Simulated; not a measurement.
Theory: DFT PBE, scalar-relativistic, plane waves, PAW. All cells share a 420 eV cutoff and Γ-centred k meshes spaced about 0.3 Å⁻¹ or finer (0.25 for metals, 2π included). No spin polarisation.

Temperature and zero-point effects are left out.

Compare these two cells of Be₃AgRh₄, each relaxed at this level.

A. Space group P-3m1 (No. 164), trigonal, a = 2.760 Å, c = 15.075 Å. Be on a site of symmetry -3m has 6 Rh at 2.34 Å and 6 Be at 2.76 Å; Be on a site of symmetry 3m has 6 Rh at 2.31–2.36 Å and 6 Be at 2.76 Å; around Ag lie 6 Ag at 2.76 Å and 6 Rh at 2.89 Å; Rh on its first site is surrounded by 3 Be at 2.31 Å, 6 Rh at 2.76 Å and 3 Ag at 2.89 Å; Rh on its second site is surrounded by 6 Be at 2.34–2.36 Å and 6 Rh at 2.76 Å.

B. Space group Im-3m (No. 229), cubic, a = 5.828 Å. Around Be lie 8 Rh at 2.52 Å, 2 Ag at 2.91 Å and 4 Be at 2.91 Å; around Ag lie 8 Rh at 2.52 Å and 6 Be at 2.91 Å; Rh has 2 Ag at 2.52 Å, 6 Be at 2.52 Å and 6 Rh at 2.91 Å.

Question: Which would you expect to be lower, and how large is the difference?

Answer: A is lower, by 115 meV/atom. A has space group P-3m1 (No. 164), 12.4 Å³/atom and no gap on its mesh; B has space group Im-3m (No. 229), 12.4 Å³/atom and no gap. Counting all near atoms (those within 1.25 times the shortest distance at each site; a plus sign parts nearer from farther groups; a slash parts the counts of unlike sites), A has Be 6+6, Ag 12, Rh 3+6/6+6 and B has Be 8+6, Ag 8+6, Rh 8+6. Both come from trial cells of a structure search, whose lowest cell (P-6m2, 12.4 Å³/atom) lies 19 meV/atom below the lower of the two.

A magnetic state wasn't ruled out in cells without spin, among them P-3m1. Trial moments fell under 0.15 μB along the way in Im-3m; another start might hold them. Cells relaxed within their symmetry can be saddle points. Some types were kept out of the candidates beforehand, so the set may lack a known form.

Wall time of the runs with 8 atoms in the input, where recorded: PBE single point (2 runs), 9.3 to 9.9 s each; PBE cell relaxation (3 runs), 35 to 74 s each. They ran on one thread of Intel Xeon Platinum 8488C (Sapphire Rapids). Launch command: `dft run input.yaml --threads 1 --pin off --max-ram 2560MiB --backend cpu --events-out ev --progress --plain --runs-dir out`. Each time covers all that its run computed. The hosts were shared, so the times are rough. The program was a development build.
